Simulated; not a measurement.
Theory: DFT PBE, scalar-relativistic, plane waves, PAW. All cells share a 420 eV cutoff and Γ-centred k meshes spaced at most about 0.3 Å⁻¹ (about 0.25 or finer for metals, 2π included). No spin polarisation.

All energies are static (0 K, no zero-point motion).

Question: Which of these relaxed structures of Ge₆Pd is the lowest in energy?
A.

```cif
data_structure
_symmetry_space_group_name_H-M 'P-3m1'
_symmetry_Int_Tables_number 164
_cell_length_a 4.1879
_cell_length_b 4.1879
_cell_length_c 10.6078
_cell_angle_alpha 90.000
_cell_angle_beta 90.000
_cell_angle_gamma 120.000
_cell_volume 161.12
loop_
_atom_site_label
_atom_site_type_symbol
_atom_site_symmetry_multiplicity
_atom_site_Wyckoff_symbol
_atom_site_fract_x
_atom_site_fract_y
_atom_site_fract_z
_atom_site_occupancy
Ge1 Ge 2 d 0.33333 0.66667 0.06838 1
Ge2 Ge 2 d 0.33333 0.66667 0.30715 1
Ge3 Ge 2 c 0.00000 0.00000 0.38172 1
Pd1 Pd 1 a 0.00000 0.00000 0.00000 1
```

B.

```cif
data_structure
_symmetry_space_group_name_H-M 'P-31m'
_symmetry_Int_Tables_number 162
_cell_length_a 5.1464
_cell_length_b 5.1464
_cell_length_c 6.0523
_cell_angle_alpha 90.000
_cell_angle_beta 90.000
_cell_angle_gamma 120.000
_cell_volume 138.82
loop_
_atom_site_label
_atom_site_type_symbol
_atom_site_symmetry_multiplicity
_atom_site_Wyckoff_symbol
_atom_site_fract_x
_atom_site_fract_y
_atom_site_fract_z
_atom_site_occupancy
Ge1 Ge 6 k 0.65174 0.65174 0.30108 1
Pd1 Pd 1 a 0.00000 0.00000 0.00000 1
```

C.

```cif
data_structure
_symmetry_space_group_name_H-M 'I4/mmm'
_symmetry_Int_Tables_number 139
_cell_length_a 3.9855
_cell_length_b 3.9855
_cell_length_c 17.4463
_cell_angle_alpha 90.000
_cell_angle_beta 90.000
_cell_angle_gamma 90.000
_cell_volume 277.12
loop_
_atom_site_label
_atom_site_type_symbol
_atom_site_symmetry_multiplicity
_atom_site_Wyckoff_symbol
_atom_site_fract_x
_atom_site_fract_y
_atom_site_fract_z
_atom_site_occupancy
Ge1 Ge 8 g 0.50000 0.00000 0.40346 1
Ge2 Ge 4 d 0.50000 0.00000 0.25000 1
Pd1 Pd 2 a 0.00000 0.00000 0.00000 1
```

Answer: A. The next of these, C, lies 114 meV/atom higher. Forms: A P-3m1; C I4/mmm; B P-31m. Counting Ge atoms around Pd (those within 1.25 times the shortest such distance or 1.15 times the sum of covalent radii): A has Pd 6; C has Pd 8; B has Pd 6. A holds Ge–Ge nets (shortest 2.51 Å) (bonds between like non-metal atoms; other contacts aren't counted). All come from invented guesses.

Cells relaxed within their symmetry can be saddle points. Some types were kept out of the candidates beforehand, so the set may lack a known form.
